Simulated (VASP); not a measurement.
The system is Cr3B4.

```
Cr B
1.0
    -2.56356    2.56356    2.56356
     2.56356   -2.56356    2.56356
     2.56356    2.56356   -2.56356
Cr B
3 4
Direct
  0.00000 0.50000 0.50000
  0.50000 0.00000 0.50000
  0.50000 0.50000 0.00000
  0.50000 0.50000 0.50000
  0.00000 0.00000 0.50000
  0.00000 0.50000 0.00000
  0.50000 0.00000 0.00000
```

The cell was built by a generator and needn't be a form met in nature.

* Program: VASP 6.6.1
* Task: relaxation of cell and atoms
* Functional: PBE
* Potentials or basis: VASP PAW PBE potentials, release 64 (Cr_pv, B)
* Cutoff: 520 eV
* k mesh: 5 × 5 × 5
* Occupations: gaussian, width 0.15 eV
* Spin: collinear spin, ferromagnetic start
* Starting moments: [3.0, 3.0, 3.0, 0.0, 0.0, 0.0, 0.0] μB

At the start: pressure -9.3 GPa; volume 9.63 Å³/atom.

Problem. How do energy, volume and symmetry change on relaxing?

Solution. Over 3 steps the energy falls by 17.0 meV/atom and the volume is 9.10 Å³/atom (-5.4 %); space group Im-3m (No. 229, to 0.05 Å); moment 2.97 μB per cell.

The path:
| step | energy change (eV) | largest force (eV/Å) | pressure (GPa) | volume (Å³) |
| --- | --- | --- | --- | --- |
| 1 | 0.0000 | 0.0000 | -9.34 | 67.39 |
| 2 | -0.0856 | 0.0000 | 5.83 | 62.06 |
| 3 | -0.1188 | 0.0000 | 0.25 | 63.73 |

Final structure:
```
Cr B
1.0
    -2.51628    2.51628    2.51628
     2.51628   -2.51628    2.51628
     2.51628    2.51628   -2.51628
Cr B
3 4
Direct
  0.00000 0.50000 0.50000
  0.50000 0.00000 0.50000
  0.50000 0.50000 0.00000
  0.50000 0.50000 0.50000
  0.00000 0.00000 0.50000
  0.00000 0.50000 0.00000
  0.50000 0.00000 0.00000
```

Cost: the PBE cell relaxation behind this (7 atoms in its input) took 32 s of wall time on 4 MPI ranks of Intel Xeon Platinum 8259CL (Skylake/Cascade Lake). The command was `mpirun -np 4 vasp_std > vasp.out`. The host was shared, so the time is rough.
